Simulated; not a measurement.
Theory: DFT PBE, scalar-relativistic, plane waves, PAW. Settings: cutoff 420 eV, Γ-centred meshes spaced at most about 0.3 Å⁻¹, and about 0.25 Å⁻¹ or finer for metals (2π included), Gaussian smearing. No spin polarisation.

Temperature and zero-point effects are left out.

Two forms of ZnCd3Te2 were relaxed alike.

A.

```
CELL_PARAMETERS angstrom
7.52061 0.00000 0.00000
-3.76030 6.51304 0.00000
0.00000 0.00000 4.23755
ATOMIC_POSITIONS crystal
Zn 0.00000 0.00000 0.50000
Cd 0.50000 0.00000 0.00000
Cd 0.00000 0.50000 0.00000
Cd 0.50000 0.50000 0.00000
Te 0.66667 0.33333 0.50000
Te 0.33333 0.66667 0.50000
```

B.

```
CELL_PARAMETERS angstrom
5.33302 3.07902 2.87918
-5.33302 3.07902 2.87918
0.00000 -6.15804 2.87918
ATOMIC_POSITIONS crystal
Zn 0.50000 0.50000 0.50000
Cd 0.00000 0.50000 0.00000
Cd 0.00000 0.00000 0.50000
Cd 0.50000 0.00000 0.00000
Te 0.78643 0.78643 0.78643
Te 0.21357 0.21357 0.21357
```

Question: Which would you expect to be lower, and how large is the difference?

Answer: A is lower, by 197 meV/atom. A has space group P6/mmm (No. 191), 34.6 Å³/atom and no gap on its mesh; B has space group R-3m (No. 166), 47.3 Å³/atom and no gap. Counting Te atoms around Cd and Zn (those within 1.25 times the shortest such distance or 1.15 times the sum of covalent radii, 1.27 where that leaves under three; the shortest distance is added where it exceeds 1.18 times the sum of covalent radii), A has Zn 6 from 4.3 Å, Cd 4 and B has Zn 2, Cd 2. The denser one is the lower, and pressure would at first widen the difference. Even the lower one lies +0.09 eV/atom against the reference forms of the elements (uncorrected), so neither is stable at this level. In A, Zn has 2 Zn at 4.24 Å, 12 Cd at 4.32 Å and 6 Te at 4.34 Å (long against the sum of covalent radii); Cd is surrounded by 4 Te at 3.03 Å, 4 Cd at 3.76 Å, 2 Cd at 4.24 Å and 4 Zn at 4.32 Å; around Te lie 6 Cd at 3.03 Å, 5 Te at 4.24–4.34 Å and 3 Zn at 4.34 Å. In B, Zn has 2 Te at 2.47 Å and 6 Cd at 4.22 Å; Cd is surrounded by 2 Te at 3.11 Å, 2 Zn at 4.22 Å and 4 Cd at 4.22 Å; around Te lie 1 Zn at 2.47 Å and 3 Cd at 3.11 Å. Both come from invented guesses. The lowest form computed isn't among them: it has space group P6/mmm (No. 191), 34.2 Å³/atom and lies 19 meV/atom below the best shown.

These runs have no spin–orbit coupling, which can matter for Te. Zn atoms have no neighbour within bonding distance in P6/mmm, so such a cell has in effect fallen apart. Cells relaxed within their symmetry can be saddle points. Some structure types and database cells were kept out of the candidates from the start, so a known form may be missing.
